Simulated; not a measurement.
Elements on the sites of an ideal fcc lattice, at a guessed lattice constant:

```
Pd Ag Os Pt
1.0
    -3.97906    3.97906   -3.97906
     3.97906    3.97906    3.97906
     3.97906   -3.97906   -3.97906
Pd Ag Os Pt
4 4 4 4
Direct
  0.00000 0.50000 0.50000
  0.00000 0.00000 0.00000
  0.00000 0.75000 0.25000
  0.50000 0.50000 0.00000
  0.75000 0.50000 0.75000
  0.25000 0.25000 0.50000
  0.75000 0.75000 0.50000
  0.25000 0.75000 0.00000
  0.00000 0.25000 0.75000
  0.50000 0.75000 0.75000
  0.50000 0.25000 0.25000
  0.75000 0.25000 0.00000
  0.25000 0.00000 0.75000
  0.50000 0.00000 0.50000
  0.75000 0.00000 0.25000
  0.25000 0.50000 0.25000
```

Cell and atoms were relaxed without symmetry on coarser meshes and computed once more. Theory: DFT PBE, scalar-relativistic, plane waves, PAW.

Plane waves to 420 eV, a k mesh through Γ of 6×6×6 on the computed 16-atom cell and Gaussian smearing (0.10 eV); no spin polarisation.

The relaxation ran on 3×3×3 k points with a smearing of 0.1 eV, from sites shaken by 0.02 Å.

Question: What does the relaxation give?

Answer: A volume of 15.59 Å³/atom and no gap on the mesh. It lies 0.30 eV/atom above the elements' standard states (static lattices, no corrections for gases). The atoms leave their sites by 0.09 Å (root mean square) and 0.17 Å at most, and the cell stretches by up to 0.9 % at fixed volume.

```
CELL_PARAMETERS angstrom
-3.96172 3.96527 -3.94211
3.98251 4.01765 3.97371
3.93822 -3.99687 -3.95020
ATOMIC_POSITIONS crystal
Pd 0.00183 0.49127 0.50041
Pd 0.99925 0.00265 0.00159
Pd 0.99866 0.74124 0.25288
Pd 0.49439 0.50021 0.99526
Ag 0.74396 0.50197 0.75097
Ag 0.24884 0.24639 0.49861
Ag 0.74874 0.74171 0.49596
Ag 0.24114 0.74146 0.99748
Os 0.99106 0.23922 0.75976
Os 0.49800 0.77281 0.75210
Os 0.50617 0.24336 0.23301
Os 0.74279 0.22416 0.99216
Pt 0.25746 0.01365 0.75991
Pt 0.51263 0.00799 0.50439
Pt 0.74303 0.00366 0.24663
Pt 0.24828 0.49007 0.25230
```

The final mesh leaves forces up to 0.16 eV/Å and stresses up to 0.3 GPa: the relaxation ran on a coarser mesh, so the cell's shape, its bonds and its energy belong partly to that mesh.

Spin-orbit coupling is left out, which matters for the bands of heavy elements. Spin polarisation was left out, and a magnetic state may lie lower.

Cost: 2 runs of about 9.9 core-minutes in all (earlier runs that led there not counted), on Intel Xeon 6975P-C (Granite Rapids) (shared hosts).